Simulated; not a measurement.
PaPtGe (BaPtSb-type structure)

Method: LDA, scalar-relativistic; collinear spin; PAW, 420 eV, Γ-centred 8×8×8 mesh, 0.05 eV Gaussian smearing; PAW files: the program's generated set soft_2.

```yaml
crystal:
  lattice:
    - [4.27801, 0.00000, 0.00000]
    - [-2.13900, 3.70486, 0.00000]
    - [0.00000, 0.00000, 3.62220]
  atoms:
    - { symbol: Pa, position: [0.00000, 0.00000, 0.00000] }
    - { symbol: Pt, position: [0.66667, 0.33333, 0.50000] }
    - { symbol: Ge, position: [0.33333, 0.66667, 0.50000] }
```

The start was a prototype's sites filled with these elements, not a measured cell.

Magnetic state: non-magnetic, site spin moments none.

The cell has space group P-6m2 (read at 0.01 Å). In it the stress is -0.09, -0.09, -0.03, 0.00, 0.00, 0.00 GPa and the largest force component 0.000 eV/Å. Each change below starts from this cell, without further relaxation. Stress is in GPa, positive in compression, in the order xx, yy, zz, yz, xz, xy; energies are counted from the cell above and are free energies with the smearing's entropy, which match forces and stress in a metal.

Q: What happens when atom 2 (Pt) is moved by 0.08 Å along z?

A: The energy changes by -2.8 meV per cell, and the force on it along the shift is 0.0275 eV/Å (−F/u = -0.34 eV/Å²). Stress: -0.19, -0.19, 0.28, 0.00, 0.00, 0.00.
```
atom  Fx (eV/Å)     Fy      Fz
 Pa1      0.000  0.000   0.256
 Pt2      0.000  0.000   0.027
 Ge3      0.000  0.000  -0.284
```

Q: What stress follows from an engineering strain of -1 % in yy, atoms carried along?

A: 1.24, 3.41, 1.31, 0.00, 0.00, 0.00 GPa; the energy changes by 5.9 meV per cell.
```
atom  Fx (eV/Å)      Fy     Fz
 Pa1      0.000  -0.050  0.000
 Pt2      0.000   0.117  0.000
 Ge3      0.000  -0.067  0.000
```
The change of the stress over the strain gives a clamped-atom stiffness of about 350 GPa for this component, a secant value that lies under the elastic constant in tension and over it in compression, by several per cent for each per cent of strain.
In a harmonic crystal the energy would rise by V(½Cε² − σ₀ε), with σ₀ the stress of the unstrained cell, = 5.9 meV, which matches.

Spin–orbit coupling, which matters for such heavy elements, is left out. The run wasn't fully tested for a lower electronic state. The starting moments died out; a magnetic state reached from other starts isn't excluded. A displaced or strained copy of the relaxed cell lay 1.1 meV/atom lower, so the structure isn't a true minimum at this level, unless the mesh, which matters in a metal, makes it so.

Time and hardware: 3 timed runs behind this (inputs of 3 atoms) took 12 to 35 s of wall time each, on 4 threads (processor not recorded). The program was a development build.
